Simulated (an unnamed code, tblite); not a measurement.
## A script for TlI (GFN1-xTB)

These are simulated results from tblite 0.8.0, not measurements. The cell was built from a prototype and was relaxed with r2SCAN in plane waves (unnamed code). Not every such cell is a known phase. All runs are without spin polarisation.

The symmetry is P6_3/mmc (No. 194, hexagonal); conventional cell a = 5.986 Å, c = 7.031 Å, 54.54 Å³ an atom. Tl has 5 I at 3.46–3.52 Å; I has 5 Tl at 3.46–3.52 Å.

tblite solves periodic systems at the zone centre alone, so the script builds a cluster of 2×2×2 conventional cells (32 atoms), which folds in a coarse mesh of k points.

The script, run.py:

```python
import json
from ase import Atoms
from ase.build import make_supercell
from ase.units import Bohr, GPa, Hartree
from tblite.interface import Calculator

atoms = Atoms(['Tl', 'Tl', 'I', 'I'],
              cell=[[5.98603, -0.0, 0.0], [-2.993015, 5.184054, 0.0], [0.0, 0.0, 7.030755]],
              scaled_positions=[[0.333333, 0.666667, 0.25], [0.666667, 0.333333, 0.75], [0.666667, 0.333333, 0.25], [0.333333, 0.666667, 0.75]],
              pbc=True)
cluster = make_supercell(atoms, [[2, 0, 0], [0, 2, 0], [0, 0, 2]])
calc = Calculator('GFN1-xTB', cluster.numbers, cluster.positions / Bohr, lattice=cluster.cell[:] / Bohr, periodic=cluster.pbc)
calc.set('temperature', 0.02 / Hartree)
calc.set('max-iter', 150)
res = calc.singlepoint()
levels = res.get('orbital-energies') * Hartree
nv = round(res.get('orbital-occupations').sum() / 2)
cells = len(cluster) // len(atoms)
out = {'energy_per_cell': res.get('energy') * Hartree / cells, 'homo': levels[nv - 1], 'lumo': levels[nv],
       'stress': (-res.get('virial') * Hartree / cluster.get_volume() / GPa).tolist(), 'charges': res.get('charges')[:len(atoms)].tolist(), 'electrons': 2 * nv / cells}
json.dump(out, open('results.json', 'w'))
for key, value in out.items():
    print(key, value)
```

Command: `python run.py`.

What it printed:

```
------------------------------------------------------------
  cycle        total energy    energy error   density error
------------------------------------------------------------
      1     -83.69642186214  -8.3546013E+01   2.5748484E-01
      2     -83.81496182447  -1.1853996E-01   2.5180060E-01
      3     -84.51710220907  -7.0214038E-01   3.0496016E-02
      4     -84.52225841090  -5.1562018E-03   2.4609869E-02
      5     -84.52919683083  -6.9384199E-03   8.8110272E-04
      6     -84.52920553434  -8.7035081E-06   3.1626195E-04
      7     -84.52920643611  -9.0177798E-07   6.5843072E-05
      8     -84.52920648677  -5.0656681E-08   7.3062888E-07
------------------------------------------------------------

energy_per_cell -287.5196085056177
homo -10.056272117751346
lumo -6.367097080577583
stress [[-3.943566913198211, -2.2363240024097656e-05, 3.7860063873328156e-07], [-2.236324002403111e-05, -3.9435926253531624, -2.1858518271855316e-07], [3.786006387340438e-07, -2.185851827220644e-07, -0.09364583751336092]]
charges [0.14145033546438412, 0.14143806302025963, -0.14144726874862934, -0.14144281787718135]
electrons 20.0
```

The cycle table is in hartree for the whole cluster, and the lines after it are in eV (the energy for one cell). The printed stress is in GPa and positive in compression, and the pressure is its mean diagonal.

GFN1-xTB gives a gap of 3.69 eV. On the same cell, plane-wave PBE (unnamed code, 6×6×4 k points and the special points) gives a gap of 2.81 eV and r2SCAN a gap of 3.22 eV; on shared hosts these took about 9.9 and 25 core-seconds on the 4-atom cell. Spin-orbit coupling, left out in all these runs, can cut or reorder the gap by tenths of an eV, up to about 1 eV with Pb or Bi. xTB was fitted to molecules, so gaps, charges and pressures of solids can be far off, and the gap also depends on the size of the cluster.

The same script was run on cells scaled at fixed shape and fractional coordinates:

```
volume (Å³/atom)  energy (meV/atom)  pressure (GPa, positive in compression)  gap (eV)
           48.00              -55.4                                     0.53      3.84
           51.27              -44.3                                    -1.49      3.77
           54.54                0.0                                    -2.66      3.69
           57.82               62.2                                    -3.65      3.59
           61.09              147.5                                    -4.52      3.49
```

The pressure crosses zero near 48.9 Å³/atom, but the curve is too rough for a fit.

xTB was fitted mostly to molecules, and a small cluster samples few k points, so gaps, pressures and kinks along a curve can be far from a solid's.

Spin-orbit coupling is left out; in compounds of Pb, Bi, Tl or Hg it can lower a gap by up to about 1 eV, split its edges or invert the bands.
